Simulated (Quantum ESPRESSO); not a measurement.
# BAs (P1) in Quantum ESPRESSO: single point with PBE

Aim: the single point of BAs with PBE.

Program: Quantum ESPRESSO 7.5. These are calculated values, not measurements. Logs are shortened: lines on timing, memory, paths and dates and some standing lists are left out, and cuts for length are marked.

### 1 The cell of the first run

The typed cell holds 2 atoms: a = 3.236 Å, b = 3.236 Å, c = 3.236 Å, α = 90.00°, β = 90.00°, γ = 90.00°.

The cell was built by a generator and needn't be a form met in nature.

### 2 Single point, PBE (atoms moved at random, drawn with an rms of 0.05 Å)

Input file pw.in:

```
&CONTROL
  calculation = 'scf'
  prefix = 'pwscf'
  outdir = './tmp'
  pseudo_dir = './pseudo'
  tprnfor = .true.
  tstress = .true.
  disk_io = 'nowf'
/
&SYSTEM
  ibrav = 0
  nat = 2
  ntyp = 2
  ecutwfc = 55
  ecutrho = 440
  nbnd = 9
  occupations = 'smearing'
  smearing = 'fd'
  degauss = 0.00367493
/
&ELECTRONS
  conv_thr = 4d-10
  electron_maxstep = 120
  mixing_beta = 0.5
/
ATOMIC_SPECIES
B     10.8100 b_pbe_v1.4.uspp.F.UPF
As    74.9216 As.pbe-n-rrkjus_psl.0.2.UPF
CELL_PARAMETERS angstrom
   3.2358670400    0.0000000000    0.0000000000
   0.0000000000    3.2358670400    0.0000000000
   0.0000000000    0.0000000000    3.2358670400
ATOMIC_POSITIONS crystal
B      0.0047020000    0.0069090000   -0.0044860000
As     0.5024270000    0.4906260000    0.5126200000
K_POINTS automatic
8 8 8 0 0 0
```

Potentials or basis: SSSP 1.3 efficiency PBE.

Started as:

```sh
$ OMP_NUM_THREADS=1 pw.x -in pw.in > pw.out
```

pw.out:

```text
This program is part of the open-source Quantum ESPRESSO suite
     for quantum simulation of materials; please cite
[... 6 lines left out ...]
     --------------------
     sticks:   dense  smooth     PW     G-vecs:    dense   smooth      PW
     Sum        1313     665    213                35585    12557    2205

     Using Slab Decomposition

     bravais-lattice index     =            0
     lattice parameter (alat)  =       6.1149  a.u.
     unit-cell volume          =     228.6486 (a.u.)^3
     number of atoms/cell      =            2
     number of atomic types    =            2
     number of electrons       =         8.00
     number of Kohn-Sham states=            9
     kinetic-energy cutoff     =      55.0000  Ry
     charge density cutoff     =     440.0000  Ry
     scf convergence threshold =      4.0E-10
     mixing beta               =       0.5000
     number of iterations used =            8  plain     mixing
     Exchange-correlation= PBE
                           (   1   4   3   4   0   0   0)

     celldm(1)=   6.114902  celldm(2)=   0.000000  celldm(3)=   0.000000
     celldm(4)=   0.000000  celldm(5)=   0.000000  celldm(6)=   0.000000

     crystal axes: (cart. coord. in units of alat)
               a(1) = (   1.000000   0.000000   0.000000 )
               a(2) = (   0.000000   1.000000   0.000000 )
               a(3) = (   0.000000   0.000000   1.000000 )

     reciprocal axes: (cart. coord. in units 2 pi/alat)
               b(1) = (  1.000000  0.000000  0.000000 )
               b(2) = (  0.000000  1.000000  0.000000 )
               b(3) = (  0.000000  0.000000  1.000000 )

     PseudoPot. # 1 for B  read from file:
     b_pbe_v1.4.uspp.F.UPF
     Pseudo is Ultrasoft + core correction, Zval =  3.0
     Generated by new atomic code, or converted to UPF format
     Using radial grid of  781 points,  4 beta functions with:
                l(1) =   0
                l(2) =   0
                l(3) =   1
                l(4) =   1
     Q(r) pseudized with  8 coefficients,  rinner =    1.100   1.100   1.100

     PseudoPot. # 2 for As read from file:
     As.pbe-n-rrkjus_psl.0.2.UPF
     Pseudo is Ultrasoft + core correction, Zval =  5.0
     Generated using "atomic" code by A. Dal Corso  v.5.0.99 svn rev. 10869
     Using radial grid of 1209 points,  4 beta functions with:
                l(1) =   0
                l(2) =   0
                l(3) =   1
                l(4) =   1
     Q(r) pseudized with 0 coefficients

     atomic species   valence    mass     pseudopotential
     B                 3.00    10.81000     B ( 1.00)
     As                5.00    74.92160     As( 1.00)

     No symmetry found

   Cartesian axes

     site n.     atom                  positions (alat units)
         1        B      tau(   1) = (   0.0047020   0.0069090  -0.0044860  )
         2        As     tau(   2) = (   0.5024270   0.4906260   0.5126200  )

     number of k points=   260  Fermi-Dirac smearing, width (Ry)=  0.0037

     Number of k-points >= 100: set verbosity='high' to print them.

     Dense  grid:    35585 G-vectors     FFT dimensions: (  45,  45,  45)

     Smooth grid:    12557 G-vectors     FFT dimensions: (  30,  30,  30)

     Initial potential from superposition of free atoms

     starting charge       7.9995, renormalised to       8.0000
     Starting wfcs are    8 randomized atomic wfcs +    1 random wfcs

     Self-consistent Calculation

     iteration #  1     ecut=    55.00 Ry     beta= 0.50
     Davidson diagonalization with overlap
     ethr =  1.00E-02,  avg # of iterations =  4.5

     Threshold (ethr) on eigenvalues was too large:
     Diagonalizing with lowered threshold

     Davidson diagonalization with overlap
     ethr =  2.46E-04,  avg # of iterations =  2.4

     total energy              =     -24.32305196 Ry
     estimated scf accuracy    <       0.01959474 Ry

     iteration #  2     ecut=    55.00 Ry     beta= 0.50
     Davidson diagonalization with overlap
     ethr =  2.45E-04,  avg # of iterations =  1.7

     total energy              =     -24.32776510 Ry
     estimated scf accuracy    <       0.00431901 Ry

     iteration #  3     ecut=    55.00 Ry     beta= 0.50
     Davidson diagonalization with overlap
     ethr =  5.40E-05,  avg # of iterations =  2.0

     total energy              =     -24.32849770 Ry
     estimated scf accuracy    <       0.00026318 Ry

     iteration #  4     ecut=    55.00 Ry     beta= 0.50
     Davidson diagonalization with overlap
     ethr =  3.29E-06,  avg # of iterations =  4.0

     total energy              =     -24.32852399 Ry
     estimated scf accuracy    <       0.00000226 Ry

     iteration #  5     ecut=    55.00 Ry     beta= 0.50
     Davidson diagonalization with overlap
     ethr =  2.82E-08,  avg # of iterations =  2.5

     total energy              =     -24.32852515 Ry
     estimated scf accuracy    <       0.00000018 Ry

     iteration #  6     ecut=    55.00 Ry     beta= 0.50
     Davidson diagonalization with overlap
     ethr =  2.26E-09,  avg # of iterations =  2.0

     total energy              =     -24.32852518 Ry
     estimated scf accuracy    <          7.1E-09 Ry

     iteration #  7     ecut=    55.00 Ry     beta= 0.50
     Davidson diagonalization with overlap
     ethr =  8.87E-11,  avg # of iterations =  2.1

     total energy              =     -24.32852518 Ry
     estimated scf accuracy    <          6.8E-10 Ry

     iteration #  8     ecut=    55.00 Ry     beta= 0.50
     Davidson diagonalization with overlap
     ethr =  8.51E-12,  avg # of iterations =  1.9

     End of self-consistent calculation

     Number of k-points >= 100: set verbosity='high' to print the bands.

     the Fermi energy is     6.2586 ev

!    total energy              =     -24.32852518 Ry
     estimated scf accuracy    <          7.5E-12 Ry
     smearing contrib. (-TS)   =      -0.00071012 Ry
     internal energy E=F+TS    =     -24.32781506 Ry

     The total energy is F=E-TS. E is the sum of the following terms:
     one-electron contribution =       6.59231708 Ry
     hartree contribution      =       0.45127484 Ry
     xc contribution           =     -11.66695410 Ry
     ewald contribution        =     -19.70445287 Ry

     convergence has been achieved in   8 iterations

     Forces acting on atoms (cartesian axes, Ry/au):

     atom    1 type  1   force =     0.00079954    0.00563000   -0.00590432
     atom    2 type  2   force =    -0.00079954   -0.00563000    0.00590432

     Total force =     0.011593     Total SCF correction =     0.000000

     Computing stress (Cartesian axis) and pressure

          total   stress  (Ry/bohr**3)                   (kbar)     P=     -148.08
  -0.00100546   0.00000000   0.00000000         -147.91        0.00        0.00
   0.00000000  -0.00100707  -0.00000003            0.00     -148.15       -0.00
   0.00000000  -0.00000003  -0.00100727            0.00       -0.00     -148.17

=------------------------------------------------------------------------------=
   JOB DONE.
=------------------------------------------------------------------------------=
```

Run time: 40 s. Hardware: 1 thread of Arm Neoverse V1, shared host; peak memory 0.12 GiB.

What came out:

- Free energy: -331.0064 eV
- Pressure: -14.8 GPa
- Largest force: 0.211 eV/Å
- Band gap on the k mesh: none (metal or under the smearing width)

Forces on the atoms (eV/Å):
```
B    0.021  0.145 -0.152
As  -0.021 -0.145  0.152
```
